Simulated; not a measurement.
Theory: DFT PBE, scalar-relativistic, plane waves, PAW. Cutoff 420 eV, Γ-centred meshes of about 0.25 Å⁻¹ or finer for metals and 0.3 Å⁻¹ for insulators (2π included), Gaussian smearing. No spin polarisation.

These relaxed cells of NaSr2 both derive from the bcc lattice, more or less distorted, and differ in how Na and Sr are arranged on its sites.

Cell 1.

```
Na Sr
1.0
     6.55087    0.00000    0.00000
    -3.27544    5.67322    0.00000
     0.00000    0.00000    7.99182
Na Sr
2 4
Direct
  0.66667 0.33333 0.75000
  0.33333 0.66667 0.25000
  0.33333 0.66667 0.75000
  0.66667 0.33333 0.25000
  0.00000 0.00000 0.50000
  0.00000 0.00000 0.00000
```

Cell 2.

```
Na Sr
1.0
    -2.20308    2.20308    7.57390
     2.20308   -2.20308    7.57390
     2.20308    2.20308   -7.57390
Na Sr
1 2
Direct
  0.00000 0.00000 0.00000
  0.34559 0.34559 0.00000
  0.65441 0.65441 0.00000
```

Question: Which ordering is lower in energy, and by how much?

Answer: Cell 2 (I4/mmm) is lower; cell 1 (P6_3/mmc) lies 28 meV/atom higher. Cell 2, 49.0 Å³/atom, no gap on its mesh: Na is surrounded by 8 Sr at 3.90 Å and 4 Na at 4.41 Å; around Sr lie 4 Na at 3.90 Å, 8 Sr at 4.25–4.41 Å and 1 Sr at 4.68 Å. Cell 1, 49.5 Å³/atom, no gap on its mesh: Na is surrounded by 5 Sr at 3.78–4.00 Å and 6 Sr at 4.28 Å; around Sr on a site of symmetry -6m2 lie 5 Na at 3.78–4.00 Å and 6 Sr at 4.28 Å; Sr on a site of symmetry -3m is surrounded by 2 Sr at 4.00 Å, 6 Na at 4.28 Å and 6 Sr at 4.28 Å.

For metals, differences of a few meV/atom aren't resolved. With atoms moved at random, cell 1 and cell 2 came back. Other orderings may lie lower.

Wall times, where recorded: PBE cell relaxation (2 runs, 3 to 6 atoms), 17 to 59 s each on one thread; PBE phonon run, 9.1 min on 3 threads. They ran on AMD EPYC 9R45 (Zen 5). Launch command of the longest: `dft run input.yaml --threads 3 --pin off --max-ram 7680MiB --backend cpu --events-out ev --progress --plain --runs-dir out`. The times give a sense of scale, and aren't a controlled comparison. The hosts were shared with other jobs. The program was a development build.
